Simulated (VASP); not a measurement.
TlBr in VASP 6.6.1, single-point calculation

INCAR

```
NSW = 0
SIGMA = 0.02
ISIF = 2
NELM = 77
TIME = 0.2
GGA = PE
ISMEAR = -1
LASPH = .TRUE.
LREAL = .FALSE.
ENCUT = 520
ISYM = -1
LWAVE = .FALSE.
EDIFF = 1E-7
NBANDS = 17
LCHARG = .FALSE.
PREC = Accurate
ALGO = Damped
IBRION = -1
```

KPOINTS

```
KPOINTS created by Atomic Simulation Environment
0
Gamma
4 4 4
0 0 0
```

POSCAR

```
Tl Br
 1.0000000000000000
    -0.0000000000000000    3.3407209143766226    3.3407209143766226
     3.3407209143766226   -0.0000000000000000    3.3407209143766226
     3.3407209143766226    3.3407209143766226   -0.0000000000000000
 Tl  Br
   1   1
Cartesian
 -0.0000000000000000 -0.0000000000000000 -0.0000000000000000
  3.3407209143766226  3.3407209143766226  3.3407209143766226
```

The recommended PBE PAW datasets give the neutral cell 20 valence electrons.

Command

```
mpirun -np 1 vasp_std
```

OSZICAR

```
N       E                     dE             d eps       ncg     rms           ort
DAV:   1     0.158231084688E+03    0.15823E+03   -0.93374E+03  1088   0.107E+03
DAV:   2     0.173398936124E+02   -0.14089E+03   -0.13581E+03  1088   0.284E+02
DAV:   3    -0.174389119566E+01   -0.19084E+02   -0.18567E+02  1088   0.950E+01
DAV:   4    -0.501619265281E+01   -0.32723E+01   -0.32317E+01  1088   0.389E+01
DAV:   5    -0.567611113032E+01   -0.65992E+00   -0.65327E+00  1088   0.148E+01
SDA:   6    -0.529420214096E+01    0.38191E+00   -0.18556E+00  1088   0.928E+00   0.000E+00
DMP:   7    -0.544784257091E+01   -0.15364E+00   -0.14438E+00  1088   0.405E+00   0.609E+00
DMP:   8    -0.555256922892E+01   -0.10473E+00   -0.58855E-01  1088   0.126E+00   0.325E+00
DMP:   9    -0.559099902611E+01   -0.38430E-01   -0.22301E-01  1088   0.663E-01   0.870E-01
DMP:  10    -0.560618666542E+01   -0.15188E-01   -0.13296E-01  1088   0.474E-01   0.367E-01
...
DMP:  21    -0.562656922111E+01   -0.17373E-04   -0.10391E-04  1088   0.256E-04   0.507E-04
DMP:  22    -0.562657632423E+01   -0.71031E-05   -0.44687E-05  1088   0.135E-04   0.171E-04
DMP:  23    -0.562657956581E+01   -0.32416E-05   -0.27194E-05  1088   0.919E-05   0.848E-05
DMP:  24    -0.562658171653E+01   -0.21507E-05   -0.17796E-05  1088   0.528E-05   0.696E-05
DMP:  25    -0.562658308544E+01   -0.13689E-05   -0.90616E-06  1088   0.224E-05   0.440E-05
DMP:  26    -0.562658371887E+01   -0.63343E-06   -0.35652E-06  1088   0.869E-06   0.176E-05
DMP:  27    -0.562658394102E+01   -0.22215E-06   -0.15656E-06  1088   0.511E-06   0.523E-06
DMP:  28    -0.562658404418E+01   -0.10316E-06   -0.10959E-06  1088   0.383E-06   0.318E-06
DMP:  29    -0.562658413019E+01   -0.86009E-07   -0.80089E-07  1088   0.235E-06   0.318E-06
   1 F= -.56265841E+01 E0= -.56265841E+01  d E =-.294708E-11
```

From OUTCAR

```
k-points           NKPTS =     64   k-points in BZ     NKDIM =     64   number of bands    NBANDS=     17

   NELECT =      20.0000    total number of electrons

   dimension x,y,z NGX =    36 NGY =   36 NGZ =   36
   dimension x,y,z NGXF=    72 NGYF=   72 NGZF=   72

  energy-cutoff  :      520.00
  volume of cell :       74.57
      direct lattice vectors                 reciprocal lattice vectors
     0.000000000  3.340720914  3.340720914    -0.149668294  0.149668294  0.149668294
     3.340720914  0.000000000  3.340720914     0.149668294 -0.149668294  0.149668294
     3.340720914  3.340720914  0.000000000     0.149668294  0.149668294 -0.149668294

 k-points in reciprocal lattice and weights: KPOINTS created by Atomic Simulation Env
   0.00000000  0.00000000  0.00000000       0.016
   0.25000000  0.00000000  0.00000000       0.016
   0.50000000  0.00000000  0.00000000       0.016
  -0.25000000  0.00000000  0.00000000       0.016
   0.00000000  0.25000000  0.00000000       0.016
   0.25000000  0.25000000  0.00000000       0.016
   0.50000000  0.25000000  0.00000000       0.016
  -0.25000000  0.25000000  0.00000000       0.016
   ...

 E-fermi :   1.8122

 k-point     1 :       0.0000    0.0000    0.0000
  band No.  band energies     occupation
      1     -12.4454      2.00000
      2      -8.6602      2.00000
      3      -8.6602      2.00000
      4      -8.6602      2.00000
      5      -8.6509      2.00000
      6      -8.6509      2.00000
      7      -2.8414      2.00000
      8      -0.2730      2.00000
      9      -0.2730      2.00000
     10      -0.2730      2.00000
     11       7.5208      0.00000
     12       7.5208      0.00000
     13       7.5208      0.00000
     14       9.4904      0.00000
     15       9.4904      0.00000
     16       9.8386      0.00000
     17      10.9001      0.00000

 k-point     2 :       0.2500    0.0000    0.0000
  band No.  band energies     occupation
      1     -12.3706      2.00000
      2      -8.6684      2.00000
      3      -8.6684      2.00000
      4      -8.6600      2.00000
      5      -8.6437      2.00000
      6      -8.6437      2.00000
      7      -3.3868      2.00000
      8      -0.1998      2.00000
      9      -0.1998      2.00000
     10       0.5029      2.00000
     11       5.0549      0.00000
     12       6.2839      0.00000
     13       6.2839      0.00000
     14       9.3124      0.00000
     15      10.4590      0.00000
     16      10.4594      0.00000
     17      13.6000      0.00000

 k-point     3 :       0.5000    0.0000    0.0000
  band No.  band energies     occupation
      1     -12.2928      2.00000
      2      -8.6836      2.00000
      3      -8.6836      2.00000
      4      -8.6610      2.00000
      5      -8.6292      2.00000
      6      -8.6292      2.00000
      7      -3.7926      2.00000
      8      -0.1169      2.00000
      9      -0.1169      2.00000
     10       1.3368      2.00000
     11       3.5106      0.00000
     12       5.4906      0.00000
     13       5.4906      0.00000
     14      10.2923      0.00000
     15      12.1164      0.00000
     16      12.3788      0.00000
     17      13.5414      0.00000

 ...

  Total        0.3482678      0.3482875      0.3482413      0.0000105      0.0000545      0.0000399
  in kB        7.4829578      7.4833811      7.4823894      0.0002266      0.0011710      0.0008573
  external PRESSURE =       7.4829094 kB  Pullay stress =       0.0000000 kB

 POSITION                                       TOTAL-FORCE (eV/Angst)
 -----------------------------------------------------------------------------------
      0.00000      0.00000      0.00000        -0.000034     -0.000031      0.000020
      3.34072      3.34072      3.34072         0.000034      0.000031     -0.000020
 -----------------------------------------------------------------------------------
    total drift:                               -0.000039     -0.000048      0.000001

  FREE ENERGIE OF THE ION-ELECTRON SYSTEM (eV)
  ---------------------------------------------------
  free  energy   TOTEN  =        -5.6265841302 eV

  energy  without entropy=       -5.6265841302  energy(sigma->0) =       -5.62658413
```

It converged. Results: gap between bands v and c on the k mesh 2.17 eV; least direct gap on the k mesh 2.17 eV; pressure 0.7 GPa. Band v is the last that the valence electrons fill when counted band by band, and c is the next.

On sound settings PBE gives a gap of 2.17 eV on its mesh and a pressure of 0.7 GPa for the intended cell.

The run took about 1.8 min on one core of a shared host (Intel Xeon Platinum 8488C) and held 0.32 GiB at most.
